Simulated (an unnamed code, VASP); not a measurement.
## GaP: VASP beside the unnamed code

File POSCAR:

```
GaP
1.0
    3.8421141791      0.0000000000      0.0000000000
   -1.9210570896      3.3273684833      0.0000000000
    0.0000000000      0.0000000000      6.5663860211
Ga P
2 2
Direct
    0.3333333333      0.6666666667      0.0022867976
    0.6666666667      0.3333333333      0.5022867976
    0.3333333333      0.6666666667      0.3727132024
    0.6666666667      0.3333333333      0.8727132024
```

The input INCAR.step1:

```
ALGO     = Normal         # electronic algorithm
EDIFF    = 1E-4           # SCF threshold, eV
ENCUT    = 520            # plane-wave cutoff, eV
GGA      = PE             # functional
ISMEAR   = 0              # smearing method
LASPH    = T              # aspherical terms in the spheres
LCHARG   = F              # write CHGCAR
LREAL    = F              # projectors in reciprocal space
LWAVE    = T              # write WAVECAR
NBANDS   = 26             # bands
NELM     = 100            # most SCF steps
PREC     = Accurate       # precision mode
SIGMA    = 0.01           # smearing width, eV
```

Contents of INCAR.step2:

```
ALGO     = Normal         # electronic algorithm
EDIFF    = 1E-6           # SCF threshold, eV
ENCUT    = 520            # plane-wave cutoff, eV
ISIF     = 2              # what is computed and relaxed
ISMEAR   = 0              # smearing method
ISTART   = 1            
LASPH    = T              # aspherical terms in the spheres
LCHARG   = T              # write CHGCAR
LELF     = T              # ELF
LMIXTAU  = T            
LREAL    = F              # projectors in reciprocal space
LVHAR    = T            
LWAVE    = F              # write WAVECAR
METAGGA  = R2SCAN         # meta-GGA
NBANDS   = 26             # bands
NELM     = 100            # most SCF steps
PREC     = Accurate       # precision mode
SIGMA    = 0.01           # smearing width, eV
```

The input KPOINTS:

```
k-points
0
Gamma
  12 12 4
```

Input for the unnamed code:

```yaml
crystal:
  lattice:
    - [3.8421141791, 0.0, 0.0]
    - [-1.9210570896, 3.3273684833, 0.0]
    - [0.0, 0.0, 6.5663860211]
  atoms:
    - { symbol: Ga, position: [0.3333333333, 0.6666666667, 0.0022867976] }
    - { symbol: Ga, position: [0.6666666667, 0.3333333333, 0.5022867976] }
    - { symbol: P, position: [0.3333333333, 0.6666666667, 0.3727132024] }
    - { symbol: P, position: [0.6666666667, 0.3333333333, 0.8727132024] }
kpoints:
  mp_grid: { grid: [12, 12, 4] }
  band_path:
    path:
      - [0.0, 0.0, 0.0]
      - [0.5, 0.0, 0.0]
      - [0.3333333333, 0.3333333333, 0.0]
      - [0.0, 0.0, 0.5]
      - [0.5, 0.0, 0.5]
      - [0.3333333333, 0.3333333333, 0.5]
    npoints: 1
hamiltonian:
  xc: r2scan
scf:
  occupations: { method: fixed }
  n_extra_bands: 5
output:
  forces: true
  stress: true
  eigenvalues: true
```

Change from the starting cell: uniaxial_z strain +3.6%.

Alike in both runs: task single point; functional r2SCAN; k mesh 12 × 12 × 4; no spin polarisation.

|  | VASP | unnamed code |
| --- | --- | --- |
| version | VASP 6.6.1 | unnamed code |
| potentials or method | VASP PAW PBE potentials, release 64 (Ga_d, P) | plane waves, PAW |
| plane-wave cutoff (eV) | 520 | 500 |
| occupations | gaussian, width 0.01 eV | fixed |
| valence electrons in the cell | 36 | 36 |

|  | VASP | unnamed code | unnamed code less VASP |
| --- | --- | --- | --- |
| gap on the k mesh at the Fermi level (eV) | 1.76 | 1.75 | -0.002 |
| pressure (GPa) | -2.9 | -2.9 | +0.06 |
| largest component of the traceless stress (GPa) | 3.70 | 3.68 | -0.025 |
| rms of the force components (eV/Å) | 0.004 | 0.001 | -0.0032 |

Atom by atom the forces differ by 0.003 eV/Å (rms over components).

Caveats: the PAW data sets were made with another functional, which shifts forces and pressure a little (VASP). A k mesh can miss the band edges.
